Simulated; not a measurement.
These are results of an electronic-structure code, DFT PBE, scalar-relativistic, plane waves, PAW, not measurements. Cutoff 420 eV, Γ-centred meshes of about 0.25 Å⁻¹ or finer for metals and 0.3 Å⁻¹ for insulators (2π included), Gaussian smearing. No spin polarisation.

Temperature and zero-point effects are left out.

Two relaxed structures of Si₂Ge₃:

A.

```
CELL_PARAMETERS angstrom
-1.99044 1.99189 14.10052
1.99044 -1.99189 14.10052
1.99044 1.99189 -14.10052
ATOMIC_POSITIONS crystal
Si 0.17898 0.42898 0.75000
Si 0.77375 0.02375 0.75000
Si 0.82102 0.57102 0.25000
Si 0.22625 0.97625 0.25000
Ge 0.57762 0.82762 0.75000
Ge 0.02591 0.77590 0.25000
Ge 0.62955 0.37955 0.25000
Ge 0.37045 0.62045 0.75000
Ge 0.42238 0.17238 0.25000
Ge 0.97410 0.22409 0.75000
```

B.

```
CELL_PARAMETERS angstrom
-4.45101 4.45101 2.81445
4.45101 -4.45101 2.81445
4.45101 4.45101 -2.81445
ATOMIC_POSITIONS crystal
Si 0.59976 0.80104 0.40114
Si 0.39990 0.19862 0.59886
Si 0.19896 0.60010 0.79872
Si 0.80138 0.40024 0.20128
Ge 0.75000 0.25000 0.50000
Ge 0.35753 0.05240 0.89865
Ge 0.00000 0.00000 0.00000
Ge 0.94760 0.84625 0.30513
Ge 0.15375 0.45889 0.10135
Ge 0.54111 0.64247 0.69486
```

Problem. Which would you expect to be lower, and how large is the difference?

Solution. A is lower, by 6 meV/atom. A has Si and Ge ordered on diamond sites, space group Imma (No. 74), 22.4 Å³/atom and a gap of 0.29 eV on its mesh; B has Si and Ge ordered on diamond sites, space group I-4 (No. 82), 22.3 Å³/atom and a gap of 0.61 eV. Counting Ge atoms around Si (those within 1.25 times the shortest such distance or 1.15 times the sum of covalent radii, 1.27 where that leaves under three; a plus sign parts nearer from farther groups; the shortest distance is added where it exceeds 1.18 times the sum of covalent radii; a slash parts the counts of unlike sites), A has Si 2/4+4 from 3.9 Å and B has Si 4. In A, around Si on its first site lie 2 Si at 2.40 Å and 2 Ge at 2.43 Å; Si on its second site is surrounded by 4 Si at 2.40 Å; Ge on its first site has 4 Ge at 2.47 Å; 2 more sites not described. In B, Si is surrounded by 4 Ge at 2.42–2.43 Å; around Ge on a site of symmetry -4 lie 4 Si at 2.43 Å; Ge on a site of symmetry 1 has 3 Si at 2.42–2.43 Å and 1 Ge at 2.48 Å; 1 more site not described. Both come from trial cells of a structure search.

Kohn–Sham gaps at this level usually fall short of measured ones. Small gaps are read on the mesh alone, and bands can cross between its points. With atoms moved at random, A came back. B had no clear such test and can be a saddle point.

Run times: of two of the runs behind this (PBE cell relaxation; inputs of 10 atoms), the shorter took 99 s of wall time and the longer 6.7 min, on one thread of Intel Xeon 6975P-C (Granite Rapids). Launch command: `dft run input.yaml --threads 1 --pin off --max-ram 2560MiB --backend cpu --events-out ev --progress --plain --runs-dir out`. The hosts were shared, so the times are rough. The program was a development build.
